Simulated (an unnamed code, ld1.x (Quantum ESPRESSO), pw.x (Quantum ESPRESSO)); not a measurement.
**pw.x on fcc H: one setting changed**

Potential: PAW, ld1.x (Quantum ESPRESSO) 7.5, PBEsol; core none, reference 1s1; waves: 1s (bound): rcut 1.20, rcutus 1.55 bohr; 1s channel at 1.3 Ry: rcut 1.20, rcutus 1.55 bohr; 2p channel at -0.15 Ry: rcut 1.45, rcutus 1.55 bohr; 2p channel at 0.45 Ry: rcut 1.45, rcutus 1.55 bohr; local part: all-electron potential smoothed inside 1.30 bohr (lloc = -2); core correction: none; augmentation: BESSEL, radius 1.35 bohr.

The reference run (k-mesh 18³, cutoffs 40/320 Ry, Fermi–Dirac 0.01 Ry, mixing_beta 0.4, conv_thr 1e-9, no spin) gives 0.15 GPa at 2.917 Å³/atom, where all-electron LAPW gives -0.10 GPa. This run, with its own iteration cap, changes smearing to box, a wrong or extreme entry chosen on purpose.

```
&control
  calculation='scf', prefix='x', pseudo_dir='./', outdir='./tmp', tstress=.true., disk_io='none'
/
&system
  ibrav=0, nat=1, ntyp=1, ecutwfc=40, ecutrho=320, nbnd=7,
  occupations='smearing', smearing='box', degauss=0.01
/
&electrons
  conv_thr=1e-09, mixing_beta=0.4, electron_maxstep=70
/
ATOMIC_SPECIES
H 1.0 H.UPF
CELL_PARAMETERS angstrom
  0.00000000 1.13405855 1.13405855
  1.13405855 0.00000000 1.13405855
  1.13405855 1.13405855 0.00000000
ATOMIC_POSITIONS crystal
H 0.0000 0.0000 0.0000
K_POINTS automatic
18 18 18 0 0 0
```

```bash
pw.x < H.scf.in > H.scf.out
```

Task: How does the run end?

Result: It stops with "set_occupations: smearing box unknown".

```
Error in routine  set_occupations (1):
      smearing box unknown
```

Cost: one of the runs behind this took 0.46 s of wall time on one thread of Arm Neoverse V1. The host was shared with other jobs, which can slow a run.
